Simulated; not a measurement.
A plane-wave DFT run (scalar-relativistic PAW potentials unless the input names others): input and command.

```yaml
crystal:
  lattice:
    - [0.0, 2.9874891022, 2.9874891022]
    - [2.9874891022, 0.0, 2.9874891022]
    - [2.9874891022, 2.9874891022, 0.0]
  atoms:
    - { symbol: Be, position: [0.0, 0.0, 0.0] }
    - { symbol: Os, position: [0.5, 0.5, 0.5] }
    - { symbol: Os, position: [0.25, 0.25, 0.25] }
    - { symbol: Os, position: [0.75, 0.75, 0.75] }
basis:
  ecutwfc: 420
kpoints:
  mp_grid: { grid: [14, 14, 14] }
hamiltonian:
  xc: pbe
scf:
  occupations: { method: cold, width: 0.025 }
  mixing: { algorithm: msr1, beta: 0.3, ndim: 16 }
output:
  forces: true
  eigenvalues: true
  stress: true
```

```bash
dft run input.yaml --threads 1 --pin off --max-ram 2560MiB --backend cpu --events-out ev --progress --plain --runs-dir out
```

Abridged log:
```
Basis set: ecut = 420 eV, 1037 PW (Γ), exchange–correlation on 60×60×60 points (8 copies of the dense FFT grid, shifted against one another)
Bands: 30, of which v1, the nominal top of the filled ones, is band 25 counted from 1 (24 counted from 0)
Symmetry: 48 space group operations
k-points: 104 of 2744
SCF iter   1: F=—  HF=-34244.949960 eV  |F-HF|=—  |Δ(HF+E_count)|=         —  Δρ=1.21e-2  dr2=1.20e-1  ethr=1.77e-3  ⟨swp⟩=5.9  Hψ=11877  notcnv=0
SCF iter   2: F=—  HF=-34244.936010 eV  |F-HF|=—  |Δ(HF+E_count)|=   1.40e-2  S|Δr|=    0.00e0  Δρ=5.02e-3  dr2=1.04e-2  ethr=2.40e-4  ⟨swp⟩=2.0  Hψ=4239  notcnv=0  defer=21
SCF iter   3: F=—  HF=-34244.935161 eV  |F-HF|=—  |Δ(HF+E_count)|=   8.49e-4  S|Δr|=    0.00e0  Δρ=2.32e-3  dr2=1.13e-3  ethr=2.08e-5  ⟨swp⟩=1.5  Hψ=3109  notcnv=0  defer=88
SCF iter   4: F=—  HF=-34244.935349 eV  |F-HF|=—  |Δ(HF+E_count)|=   1.88e-4  S|Δr|=    0.00e0  Δρ=2.76e-4  dr2=5.07e-5  ethr=2.25e-6  ⟨swp⟩=2.0  Hψ=4119  notcnv=0  defer=88
SCF iter   5: F=—  HF=-34244.935351 eV  |F-HF|=—  |Δ(HF+E_count)|=   1.72e-6  S|Δr|=    0.00e0  Δρ=7.10e-5  dr2=3.29e-6  ethr=1.01e-7  ⟨swp⟩=2.0  Hψ=4114  notcnv=0  defer=88
SCF iter   6: F=-34244.935351 eV  HF=-34244.935351 eV  |F-HF|=6.79e-9  |Δ(HF+E_count)|=   2.76e-7  S|Δr|=    0.00e0  Δρ=1.88e-5  dr2=8.34e-8  ethr=2.00e-10  ⟨swp⟩=5.4  Hψ=13209  notcnv=0
SCF 1 converged in 6 iterations: F = -34244.935351 eV  dr2 = 8.34e-8
SCF converged after 6 iterations
Stability not checked: this state was not tested for a lower state beside it, because cold or Methfessel-Paxton smearing, or corrected tetrahedra, fill the levels in a way that the test cannot read (fill_not_monotonic; see scf.lower_state_search)
Free energy (F): -34244.935351 eV
Harris-Foulkes:  -34244.935351 eV  (|F-HF|=6.79e-9)
Internal energy: -34244.935701 eV  (E = F + TS)
E sigma→0 (E₀):  -34244.935468 eV
Entropy (-TS):   0.000350 eV (0.088 meV/atom)
Fermi energy:    21.619022 eV
--- Forces (eV/Å), atoms counted from 1 ---
  atom   1  Be     0.00000000     0.00000000     0.00000000
  atom   2  Os     0.00000000     0.00000000     0.00000000
  atom   3  Os     0.00000000     0.00000000     0.00000000
  atom   4  Os     0.00000000     0.00000000     0.00000000
--- Stress (GPa, compression-positive) ---
       -0.049594       0.000000       0.000000
        0.000000      -0.049594       0.000000
        0.000000       0.000000      -0.049594
  P = ⅓ Tr σ = -0.0496 GPa (-0.496 kbar)
```

Apart from outputs, empty bands and the relaxation, which only the reference makes, the input differs from a reference run on usual settings in scf.mixing.algorithm: not typed → "msr1"; scf.mixing.beta: not typed → 0.3; scf.mixing.ndim: not typed → 16; scf.occupations.method: "gaussian" → "cold"; scf.occupations.width: 0.1 → 0.025. The reference, at the same geometry, ended its own course with pressure 0.00 GPa, largest force 0.000 eV/Å, no gap on the mesh. This run converged in 6 SCF iterations with an energy at zero smearing 0.12 meV/atom above the reference's, pressure -0.05 GPa, largest force 0.000 eV/Å, no gap on the mesh.

Time: 6.8 s on 1 thread of Arm Neoverse V2 (shared host), peak memory 0.38 GiB.